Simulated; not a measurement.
The elements of this relaxed trial crystal are hidden behind letters.

```
lattice vectors (Å)
   3.0274    0.0000    0.0000
  -1.5137    2.6218    0.0000
   0.0000    0.0000    7.5183
fractional positions
X 0.3333 0.6667 0.1555
X 0.6667 0.3333 0.8445
Z 0.0000 0.0000 0.5000
Q 0.3333 0.6667 0.6968
Q 0.6667 0.3333 0.3032
Q 0.0000 0.0000 0.0000
```

Level of theory: DFT PBE, scalar-relativistic, plane waves, PAW. The final run on the 6-atom cell used 420 eV, a Γ-centred 12×12×4 mesh, 0.02 eV smearing and no spin polarisation.

```
Space group                                : P-3m1 (No. 164)
Conventional cell                          : a = 3.027 Å, c = 7.518 Å
Volume per atom                            : 9.95 Å³
Density                                    : 5.87 g/cm³
Formation energy                           : −0.545 eV/atom
Gap on the 12×12×4 mesh of the 6-atom cell : 2.37 eV
```

Energies are uncorrected and count from the elements' standard states at the same level.

Task: X is a p-block element of period 3, Z is a p-block element of period 5 and Q is a p-block element of period 2. Which elements are they?

Result: X = Al, Z = In, Q = N, so the formula is Al2InN3. Density times volume gives a mean mass of 5.87 × 9.95/1.6605 = 35.2 u per atom, and this set has 35.1 u. Al has 6 N at 2.07–2.10 Å; In has 6 N at 2.29 Å; around N on a site of symmetry 3m lie 3 Al at 2.07 Å and 3 In at 2.29 Å; 1 more site not described. Other sets within the hints have nearly the same mass, so mass alone doesn't settle it; this one was computed.

Kohn–Sham gaps at this level usually fall short of measured ones. A later test with randomly moved atoms came back to the same energy, though modes that don't fit the test's cell weren't probed. Another cell of Al2InN3 relaxed alike, in I-4m2, lies 253 meV/atom lower, so this cell isn't the stable form at this level.

Wall-clock times with 6 atoms in the input, where recorded: PBE single point (2 runs), 1.9 to 6 s each; PBE cell relaxation (3 runs), 17 to 89 s each. They ran on one thread of Arm Neoverse V2. Launch command: `dft run input.yaml --threads 1 --pin off --max-ram 2560MiB --backend cpu --events-out ev --progress --plain --runs-dir out`. The times give a sense of scale, and aren't a controlled comparison. The hosts were shared with other jobs. The program was a development build.
